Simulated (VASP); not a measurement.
# Y (an interface model) in VASP: notebook

Runs on Y (an interface model). Level: PBE. Tasks: relaxation of the atoms, single point.

All numbers are computed with VASP 6.6.1; they aren't measurements. Logs are shortened: lines on timing, memory, paths and dates and some standing lists are left out, and cuts for length are marked.

## (1) The crystal as given

The cell holds a interface, 12 atoms: a = 3.645 Å, b = 3.645 Å, c = 34.138 Å, α = 90.00°, β = 90.00°, γ = 120.00°.

The cell was built by a generator and needn't be a form met in nature.

## (2) Relaxation of the atoms, PBE

INCAR reads:

```
SYSTEM = Y
  PREC = Accurate
  ENCUT = 520
  EDIFF = 1E-6
  ISMEAR = 1
  SIGMA = 0.1
  LREAL = .FALSE.
  LASPH = .TRUE.
  NELM = 120
  ALGO = Normal
  ISIF = 2
  LWAVE = .FALSE.
  LCHARG = .FALSE.
  GGA = PE
  IBRION = 2
  NSW = 90
  EDIFFG = -0.01
  KPAR = 4
```

KPOINTS reads:

```
Automatic mesh
0
G
  15 15 3
  0 0 0
```

POSCAR reads:

```
Y
1.0
    3.6446646000      0.0000000000      0.0000000000
   -1.8223323000      3.1563721800      0.0000000000
    0.0000000000      0.0000000000     34.1383584300
Y
12
Direct
    0.0000000000      0.0000000000      0.0000000000
    0.3333330000      0.6666670000      0.0833333300
    0.0000000000      0.0000000000      0.1666666700
    0.3333330000      0.6666670000      0.2500000000
    0.6666670000      0.3333330000      0.3333333300
    0.0000000000      0.0000000000      0.4166666700
    0.6666670000      0.3333330000      0.5000000000
    0.0000000000      0.0000000000      0.5833333300
    0.3333330000      0.6666670000      0.6666666700
    0.6666670000      0.3333330000      0.7500000000
    0.3333330000      0.6666670000      0.8333333300
    0.6666670000      0.3333330000      0.9166666700
```

Potentials or basis: VASP PAW PBE potentials, release 64 (Y_sv).

The run is started by

```
cat potpaw_PBE.64/Y_sv/POTCAR > POTCAR
mpirun -np 4 vasp_std > vasp.out
```

OUTCAR:

```text
SYSTEM = Y
   PREC = Accurate
   ENCUT = 520
   EDIFF = 1E-6
   ISMEAR = 1
   LREAL = .FALSE.
   LASPH = .TRUE.
   NELM = 120
   ISIF = 2
   GGA = PE
   IBRION = 2
   NSW = 90
   EDIFFG = -0.01

 ion  position               nearest neighbor table
   1  0.000  0.000  0.000-   2 3.54  12 3.54  12 3.54   2 3.54  12 3.54   2 3.54
   2  0.333  0.667  0.083-   1 3.54   3 3.54   1 3.54   1 3.54   3 3.54   3 3.54
   3  0.000  0.000  0.167-   4 3.54   2 3.54   4 3.54   4 3.54   2 3.54   2 3.54
   4  0.333  0.667  0.250-   3 3.54   5 3.54   5 3.54   3 3.54   3 3.54   5 3.54
   5  0.667  0.333  0.333-   4 3.54   4 3.54   6 3.54   6 3.54   6 3.54   4 3.54
   6  0.000  0.000  0.417-   7 3.54   5 3.54   7 3.54   7 3.54   5 3.54   5 3.54
   7  0.667  0.333  0.500-   6 3.54   8 3.54   6 3.54   8 3.54   6 3.54   8 3.54
   8  0.000  0.000  0.583-   7 3.54   9 3.54   7 3.54   7 3.54   9 3.54   9 3.54
   9  0.333  0.667  0.667-  10 3.54  10 3.54   8 3.54   8 3.54   8 3.54  10 3.54
  10  0.667  0.333  0.750-   9 3.54  11 3.54   9 3.54  11 3.54   9 3.54  11 3.54
  11  0.333  0.667  0.833-  10 3.54  10 3.54  12 3.54  12 3.54  10 3.54  12 3.54
  12  0.667  0.333  0.917-   1 3.54  11 3.54  11 3.54   1 3.54   1 3.54  11 3.54

  LATTYP: Found a hexagonal cell.
 ALAT       =     3.6446646000
 C/A-ratio  =     9.3666666694

  Lattice vectors:

 A1 = (   3.6446646000,   0.0000000000,   0.0000000000)
 A2 = (  -1.8223323000,   3.1563721800,   0.0000000000)
 A3 = (   0.0000000000,   0.0000000000,  34.1383584300)

Analysis of symmetry for initial positions (statically):
=====================================================================
 Subroutine PRICEL returns following result:

  LATTYP: Found a trigonal (rhomboedric) cell.
 ALAT       =    11.5723726281
 COS(alpha) =     0.9504047191

  Lattice vectors:

 A1 = (  -0.0000018223,   2.1042491721, -11.3794526962)
 A2 = (   1.8223304777,  -1.0521230079, -11.3794526962)
 A3 = (  -1.8223286553,  -1.0521261642, -11.3794530376)

   3 primitive cells build up your supercell.

 Routine SETGRP: Setting up the symmetry group for a
 hexagonal supercell.

 Subroutine GETGRP returns: Found 12 space group operations
 (whereof  6 operations were pure point group operations)
 out of a pool of 24 trial point group operations.

The static configuration has the point symmetry C_3v.
 The point group associated with its full space group is D_3d.

Analysis of symmetry for dynamics (positions and initial velocities):
=====================================================================
 Subroutine PRICEL returns following result:

  LATTYP: Found a trigonal (rhomboedric) cell.
 ALAT       =    11.5723726281
 COS(alpha) =     0.9504047191

  Lattice vectors:

 A1 = (  -0.0000018223,   2.1042491721, -11.3794526962)
 A2 = (   1.8223304777,  -1.0521230079, -11.3794526962)
 A3 = (  -1.8223286553,  -1.0521261642, -11.3794530376)

   3 primitive cells build up your supercell.

 Routine SETGRP: Setting up the symmetry group for a
 hexagonal supercell.

 Subroutine GETGRP returns: Found 12 space group operations
 (whereof  6 operations were pure point group operations)
 out of a pool of 24 trial point group operations.

The dynamic configuration has the point symmetry C_3v.
 The point group associated with its full space group is D_3d.

 Subroutine INISYM returns: Found 12 space group operations
 (whereof  6 operations are pure point group operations),
 and found     3 'primitive' translations

----------------------------------------------------------------------------------------

                                     Primitive cell

  volume of cell :     130.9082

  direct lattice vectors                    reciprocal lattice vectors
    -0.000001822  2.104249172-11.379452696    -0.000000272  0.316819262 -0.029292563
     1.822330478 -1.052123008-11.379452696     0.274374221 -0.158409391 -0.029292563
    -1.822328655 -1.052126164-11.379453038    -0.274373941 -0.158409866 -0.029292563

  length of vectors
    11.572372628 11.572372050 11.572372385     0.318170550  0.318171027  0.318171022

  position of ions in fractional coordinates (direct lattice)
     0.000000000  0.000000000  0.000000000
     0.583333330  0.583333330  0.583333330
     0.833333330  0.833333330  0.833333330
     0.416666670  0.416666670  0.416666670

  ion indices of the primitive-cell ions
   primitive index   ion index
                 1           1
                 2           6
                 3           3
                 4           8

----------------------------------------------------------------------------------------

 KPOINTS: Automatic mesh

Automatic generation of k-mesh.
 Grid dimensions read from file:
 generate k-points for:   15   15    3

 Generating k-lattice:

  Cartesian coordinates                     Fractional coordinates (reciprocal lattice)
     0.018291578  0.010560647  0.000000000     0.066666667  0.000000000  0.000000000
     0.000000000  0.021121295  0.000000000     0.000000000  0.066666667  0.000000000
     0.000000000  0.000000000  0.009764188     0.000000000  0.000000000  0.333333333

  Length of vectors
     0.021121295  0.021121295  0.009764188

  Shift w.r.t. Gamma in fractional coordinates (k-lattice)
     0.000000000  0.000000000  0.000000000

 Subroutine IBZKPT returns following result:
 ===========================================

 Found     73 irreducible k-points:

 Following reciprocal coordinates:
            Coordinates               Weight
  0.000000  0.000000  0.000000      1.000000
  0.066667  0.000000  0.000000      6.000000
  0.133333  0.000000  0.000000      6.000000
  0.200000  0.000000  0.000000      6.000000
  0.266667  0.000000  0.000000      6.000000
  0.333333  0.000000  0.000000      6.000000
[... 16 lines left out ...]
  0.333333  0.200000  0.000000     12.000000
  0.400000  0.200000  0.000000      6.000000
 [... further k-points ...]
   k-points           NKPTS =     73   k-points in BZ     NKDIM =     73   number of bands    NBANDS=     79
   number of dos      NEDOS =    301   number of ions     NIONS =     12
   total plane-waves  NPLWV = 200704
   dimension x,y,z NGX =    28 NGY =   28 NGZ =  256
   dimension x,y,z NGXF=    56 NGYF=   56 NGZF=  512
   ions per type =              12
   NGX,Y,Z   is equivalent  to a cutoff of  12.77, 12.77, 12.47 a.u.
   NGXF,Y,Z  is equivalent  to a cutoff of  25.54, 25.54, 24.93 a.u.
 SYSTEM =  Y
   PREC   = accura    normal or accurate (medium, high low for compatibility)
   ISTART =      0    job   : 0-new  1-cont  2-samecut
   ICHARG =      2    charge: 1-file 2-atom 10-const
   ISPIN  =      1    spin polarized calculation?
   LNONCOLLINEAR =      F non collinear calculations
   LSORBIT =      F    spin-orbit coupling
   LASPH  =      T    aspherical Exc in radial PAW
   ENCUT  =  520.0 eV  38.22 Ry    6.18 a.u.   6.78  6.78 63.47*2*pi/ulx,y,z
   NELM   =    120;   NELMIN=  2; NELMDL= -5     # of ELM steps
   EDIFF  = 0.1E-05   stopping-criterion for ELM
   LREAL  =      F    real-space projection
   EDIFFG = -.1E-01   stopping-criterion for IOM
   NSW    =     90    number of steps for IOM
   IBRION =      2    ionic relax: 0-MD 1-quasi-New 2-CG
   NFREE  =      1    steps in history (QN), initial steepest desc. (CG)
   ISIF   =      2    stress and relaxation
   ISYM   =      2    0-nonsym 1-usesym 2-fastsym
   POTIM  = 0.5000    time-step for ionic-motion
   TEBEG  =    0.0;   TEEND  =   0.0 temperature during run
   PSTRESS=    0.0 pullay stress
   NELECT =     132.0000    total number of electrons
   NUPDOWN=      -1.0000    fix difference up-down
   EMIN   =  10.00;   EMAX   =-10.00  energy-range for DOS
   EFERMI =   0.00;   METHOD = LEGACY
   ISMEAR =     1;   SIGMA  =   0.10  broadening in eV -4-tet -1-fermi 0-gaus
   EFERMI_NEDOS =   21; number of points for ismear=-14 and -15
   IALGO  =     38    algorithm
   IMIX   =      4    mixing-type and parameters
     AMIX     =   0.40;   BMIX     =  1.00
     AMIX_MAG =   1.60;   BMIX_MAG =  1.00
  volume/ion in A,a.u.               =      32.73       220.85
  Fermi-wavevector in a.u.,A,eV,Ry     =   1.138247  2.150976 17.627806  1.295607
  Thomas-Fermi vector in A             =   2.274952
   LORBIT       =      0    0 simple, 1 ext, 2 COOP (PROOUT), +10 PAW based schemes
   GGA     = PE    functional components
   LHFCALC =     F    Hartree Fock is set to
   AEXX    =    0.0000 exact exchange contribution
   IVDW    =     0    specifies the selected vdW correction
   LEPSILON=     F    determine dielectric tensor
   LRPA    =     F    only Hartree local field effects (RPA)
 conjugate gradient relaxation of ions
 non-spin polarized calculation
 Methfessel and Paxton  Order N= 1 SIGMA  =   0.10
  energy-cutoff  :      520.00
  volume of cell :      392.72
 maximum number of plane-waves:     10616
   NGX = 13   NGY = 13   NGZ =127

--------------------------------------- Ionic step        1  -------------------------------------------

 number of electron     132.0000002 magnetization

 Free energy of the ion-electron system (eV)
  ---------------------------------------------------
  ext. energy  EPLUGINS =         0.00000000
  ---------------------------------------------------
  free energy    TOTEN  =       -77.03504490 eV

  energy without entropy =      -77.03320269  energy(sigma->0) =      -77.03443083

------------------------ aborting loop because EDIFF is reached ----------------------------------------

  FORCE on cell =-STRESS in cart. coord.  units (eV):
  Direction    XX          YY          ZZ          XY          YZ          ZX
  --------------------------------------------------------------------------------------
  -------------------------------------------------------------------------------------
  Total       -1.8921624     -1.8921624      1.3367245     -0.0000000      0.0000000      0.0000000
  in kB       -7.7193472     -7.7193475      5.4533591     -0.0000000      0.0000000      0.0000000
  external PRESSURE =      -3.3284452 kB  Pullay stress =       0.0000000 kB
[... 169 lines left out ...]
  energy  without entropy=      -77.0380181456  energy(sigma->0) =      -77.03930044

--------------------------------------- Ionic step        5  -------------------------------------------

 number of electron     132.0000002 magnetization

 Free energy of the ion-electron system (eV)
  ---------------------------------------------------
  ext. energy  EPLUGINS =         0.00000000
  ---------------------------------------------------
  free energy    TOTEN  =       -77.04008032 eV

  energy without entropy =      -77.03810019  energy(sigma->0) =      -77.03942028

 E-fermi :   3.0445     XC(G=0):  -9.4385

 val. band max:        3.0443012883   @ k =   0.3333   0.0667   0.0000
 cond. band min:       3.0478843503   @ k =   0.3333   0.2000   0.0000
 fundamental gap:      0.0035830620
 Fermi energy:         3.0444533039

 k-point     1 :       0.0000    0.0000    0.0000
  band No.  band energies     occupation
      1     -39.6616      2.00000
      2     -39.6601      2.00000
      3     -39.6601      2.00000
      4     -39.6297      2.00000
      5     -39.6297      2.00000
      6     -39.6255      2.00000
[... 1933 lines left out ...]
     77       3.7637     -0.00000
     78       3.7637     -0.00000

 [... further k-points ...]

 [bands above 78 left out]

------------------------ aborting loop because EDIFF is reached ----------------------------------------

  FORCE on cell =-STRESS in cart. coord.  units (eV):
  Direction    XX          YY          ZZ          XY          YZ          ZX
  --------------------------------------------------------------------------------------
  -------------------------------------------------------------------------------------
  Total       -1.8424188     -1.8424189      1.3467114      0.0000000      0.0000000      0.0000000
  in kB       -7.5164112     -7.5164114      5.4941017      0.0000000      0.0000000      0.0000000
  external PRESSURE =      -3.1795736 kB  Pullay stress =       0.0000000 kB
[... 27 lines left out ...]
  FREE ENERGIE OF THE ION-ELECTRON SYSTEM (eV)
  ---------------------------------------------------
  free  energy   TOTEN  =       -77.0400803209 eV

  energy  without entropy=      -77.0381001885  energy(sigma->0) =      -77.03942028

 reached required accuracy - stopping structural energy minimisation
```

Wall time 31 min (4 MPI ranks of Intel Xeon 6975P-C (Granite Rapids), shared host); peak memory 1.6 GiB.

Results:

```yaml
Free_energy: -77.0401 eV
Energy_gained_by_relaxing: 0.4 meV/atom
Ionic_steps: 5
Pressure_after_relaxing: -0.3 GPa
Largest_force_after_relaxing: 0.008 eV/Å
Band_gap_on_the_k_mesh: none (metal or under the smearing width)
```

Forces in eV/Å, atoms in the order of the input:
```
Y    0.000  0.000  0.008
Y    0.000  0.000 -0.004
Y    0.000  0.000  0.004
Y    0.000  0.000 -0.008
Y    0.000  0.000  0.008
Y    0.000  0.000 -0.004
Y    0.000  0.000  0.004
Y    0.000  0.000 -0.008
Y    0.000  0.000  0.008
Y    0.000  0.000 -0.004
Y    0.000  0.000  0.004
Y    0.000  0.000 -0.008
```

Step by step:
```
step  energy change (eV)  largest force (eV/Å)  pressure (GPa)
   1              0.0000                0.0746           -0.33
   2             -0.0018                0.0570           -0.33
   3             -0.0048                0.0204           -0.32
   4             -0.0049                0.0171           -0.32
   5             -0.0050                0.0075           -0.32
```

Final structure:
```
Y
1.0
     3.64466    0.00000    0.00000
    -1.82233    3.15637    0.00000
     0.00000    0.00000   34.13836
Y
12
Direct
  0.00000 0.00000 0.00031
  0.33333 0.66667 0.08382
  0.00000 0.00000 0.16618
  0.33333 0.66667 0.24969
  0.66667 0.33333 0.33365
  0.00000 0.00000 0.41715
  0.66667 0.33333 0.49952
  0.00000 0.00000 0.58302
  0.33333 0.66667 0.66698
  0.66667 0.33333 0.75048
  0.33333 0.66667 0.83285
  0.66667 0.33333 0.91635
```

## (3) Single point, PBE

INCAR reads:

```
SYSTEM = Y
ALGO     = Normal         ! electronic algorithm
EDIFF    = 1E-6           ! SCF threshold, eV
ENCUT    = 520            ! plane-wave cutoff, eV
GGA      = PE             ! functional
ISIF     = 2              ! what is computed and relaxed
ISMEAR   = 1              ! smearing method
KPAR     = 4            
LASPH    = .True.         ! aspherical terms in the spheres
LCHARG   = .False.        ! write CHGCAR
LREAL    = .False.        ! projectors in reciprocal space
LWAVE    = .False.        ! write WAVECAR
NELM     = 100            ! most SCF steps
PREC     = Accurate       ! precision mode
SIGMA    = 0.1            ! smearing width, eV
```

KPOINTS reads:

```
k-points
0
Gamma
  15 15 3
  0 0 0
```

POSCAR reads:

```
Y                                       
1.0
    3.6446646000      0.0000000000      0.0000000000
   -1.8223323000      3.1563721800      0.0000000000
    0.0000000000      0.0000000000     34.1383584300
  Y             
    12
Direct
     0.0000000000000000    0.0000000000000000    0.0003138391980208
     0.3333330000000032    0.6666669999999968    0.0838150476009090
     1.0000000000000000    0.0000000000000000    0.1661849523990911
     0.3333330000000032    0.6666669999999968    0.2496861608019792
     0.6666669999999968    0.3333330000000032    0.3336471691980229
     0.0000000000000000    0.0000000000000000    0.4171483876009048
     0.6666669999999968    0.3333330000000032    0.4995182823990931
     0.0000000000000000    0.0000000000000000    0.5830194908019813
     0.3333330000000032    0.6666669999999968    0.6669805091980187
     0.6666669999999968    0.3333330000000032    0.7504817176009069
     0.3333330000000032    0.6666669999999968    0.8328516123990952
     0.6666669999999968    0.3333330000000032    0.9163528308019772
```

Potentials or basis: VASP PAW PBE potentials, release 64 (Y_sv).

The run is started by

```
cat potpaw_PBE.64/Y_sv/POTCAR > POTCAR
mpirun -np 4 vasp_std > vasp.out
```

It took 10 min on 4 MPI ranks of Intel Xeon 6975P-C (Granite Rapids), shared host; peak memory 1.5 GiB.

The run converged. Its results:

- Free energy: -77.0401 eV
- Pressure: -0.3 GPa
- Largest force: 0.008 eV/Å
- Band gap on the k mesh: none (metal or under the smearing width)

Forces in eV/Å, atoms in the order of the input:
```
Y    0.000  0.000  0.008
Y    0.000  0.000 -0.004
Y    0.000  0.000  0.004
Y    0.000  0.000 -0.008
Y    0.000  0.000  0.008
Y    0.000  0.000 -0.004
Y    0.000  0.000  0.004
Y    0.000  0.000 -0.008
Y    0.000  0.000  0.008
Y    0.000  0.000 -0.004
Y    0.000  0.000  0.004
Y    0.000  0.000 -0.008
```

Stress tensor (GPa, compression positive):
```
-0.75  0.00  0.00
 0.00 -0.75  0.00
 0.00  0.00  0.55
```

Levels at points of the mesh, in eV from the Fermi level:
```tsv
k point	band 63	band 64	band 65	band 66	band 67	band 68	band 69	band 70	band 71	band 72
(0.00, 0.00, 0.00)	0.78	0.78	0.86	0.91	0.98	1.42	1.42	1.54	1.54	1.54
```
